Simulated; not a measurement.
**RhI3 (ReO3 type): other levels of theory at one geometry**

One table from this session's results is given with a row withheld; the runs are named, their logs left out.

Method: DFT at several levels, plane waves, PAW.

## Starting point

It takes space group Pm-3m (No. 221, cubic). Conventional cell: a = 5.453 Å, b = 5.453 Å, c = 5.453 Å, α = 90.00°, β = 90.00°, γ = 90.00°. Rh (site symmetry m-3m) is surrounded by 6 I at 2.73 Å. I (site symmetry 4/mmm) is surrounded by 2 Rh at 2.73 Å.

Coordinates:

```
CELL_PARAMETERS angstrom
5.45255 0.00000 0.00000
0.00000 5.45255 0.00000
0.00000 0.00000 5.45255
ATOMIC_POSITIONS crystal
Rh 0.00000 0.00000 0.00000
I 0.50000 0.00000 0.00000
I 0.00000 0.00000 0.50000
I 0.00000 0.50000 0.00000
```

An earlier run at PBE left this cell at 40.527 Å³/atom and 0.04 GPa (6×6×6 mesh), metallic.

Levels to run: PBE+SOC; r²SCAN; PBEsol; LDA. Hardware: 2 threads of Arm Neoverse V2, shared host.

Set-up of the first run:

input.yaml reads:

```yaml
crystal:
  lattice:
    - [5.4525535693, 0.0, 0.0]
    - [0.0, 5.4525535693, 0.0]
    - [0.0, 0.0, 5.4525535693]
  atoms:
    - { symbol: Rh, position: [0.0, 0.0, 0.0] }
    - { symbol: I, position: [0.5, 0.0, 0.0] }
    - { symbol: I, position: [0.0, 0.0, 0.5] }
    - { symbol: I, position: [0.0, 0.5, 0.0] }
basis:
  ecutwfc: 420
  ecutrho_ratio: 4
kpoints:
  mp_grid: { grid: [6, 6, 6] }
hamiltonian:
  xc: pbe
scf:
  occupations: { method: gaussian, width: 0.05 }
output:
  forces: true
  stress: true
  eigenvalues: true
  populations: true
  dos: { projected: true, de: 0.02 }
  write_density: true
  write_potential: true
  elf: true
  volumetric_format: npy
magnetization:
  noncollinear: true
  spin_orbit: true
```

On the command line:

```sh
> dft run input.yaml --threads 2 --pin off --max-ram 2662MiB --backend cpu --events-out ev --progress --plain --runs-dir out
```

Steps of the session up to this table: PBE+SOC; r²SCAN; PBEsol; LDA.

One table of the session follows, with a row left open; its other results are not shown here.

| level | pressure (GPa) |
| --- | --- |
| PBE | 0.0 |
| LDA | -3.2 |
| PBEsol | -2.0 |
| PBE+SOC | ? |
| r²SCAN | -0.5 |

Estimate the missing values for PBE+SOC.

The run gave: pressure (GPa): 0.3. In the column «pressure (GPa)» it is the highest.

The pressure runs from -3.2 GPa (LDA) to 0.3 GPa (PBE+SOC); a negative pressure means that level wants a smaller cell, a positive one a larger cell. Total energies of different levels have different zeros and can't be compared.

To keep in mind: Warnings in the runs' records: xc potential rough in thin density.

Wall-clock times with 4 atoms in the input: LDA single point, 4.3 s; PBEsol single point, 4.5 s; r2SCAN single point, 12 s; PBE single point, 25 s; PBE single point with spin-orbit coupling, 41 s. They ran on 2 threads of Arm Neoverse V2. Each time covers all that its run computed. The machines were shared, so the times are rough. The program was a development build.
